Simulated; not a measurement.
Single sheet of HgTe (a trial structure of the honeycomb type):

```
CELL_PARAMETERS angstrom
4.69609 0.00000 0.00000
-2.34804 4.06693 0.00000
0.00000 0.00000 28.00000
ATOMIC_POSITIONS crystal
Hg 0.33333 0.66667 0.50980
Te 0.66667 0.33333 0.49020
```

The calculation used DFT PBE+D3(BJ), scalar-relativistic, plane waves, PAW. Cutoff 420 eV; k points 12×12×1 on the computed 4-atom cell (Γ-centred); Gaussian smearing, width 0.01 eV; no spin polarisation. No periodic images along c.

Two copies are stacked at this cell; shifts count in fractions of a and b, turns are about the origin, and heights relax. Binding counts from two free sheets, negative where bound; one atom of each layer keeps its place in the plane.

(1) Order the stackings from most to least strongly bound.
A. Upper layer shifted by (0, 0)
B. Upper layer turned by 180 degrees and shifted by (0, 0)
C. Upper layer shifted by (0.667, 0.333)
D. Upper layer turned by 180 degrees and shifted by (0.667, 0.333)
E. Upper layer turned by 180 degrees and shifted by (0.333, 0.667)
F. Upper layer shifted by (0.333, 0.667)
G. Upper layer shifted by (0.5, 0)

Spin-orbit coupling is left out, which matters for the bands of heavy elements. The smearing is narrow for a metal on this mesh. Gaps are read on the k points sampled, so a band crossing between them can be missed.

## Answers

(1) C (-22.0 meV/Å²), B (-20.5 meV/Å²), G (-19.0 meV/Å²), F (-17.5 meV/Å²), D (-17.0 meV/Å²), E (-10.5 meV/Å²), A (-9.8 meV/Å²).

Wall times, where recorded: PBE+D3(BJ) cell relaxation (2 atoms), 2.6 min on one thread of Intel Xeon Platinum 8259CL (Skylake/Cascade Lake); PBE+D3(BJ) relaxation (7 runs, 4 atoms), 3 to 8.9 min each on 2 threads of Arm Neoverse V2. This isn't a like-for-like benchmark. The hosts were shared, so the times are rough. The program was a development build.
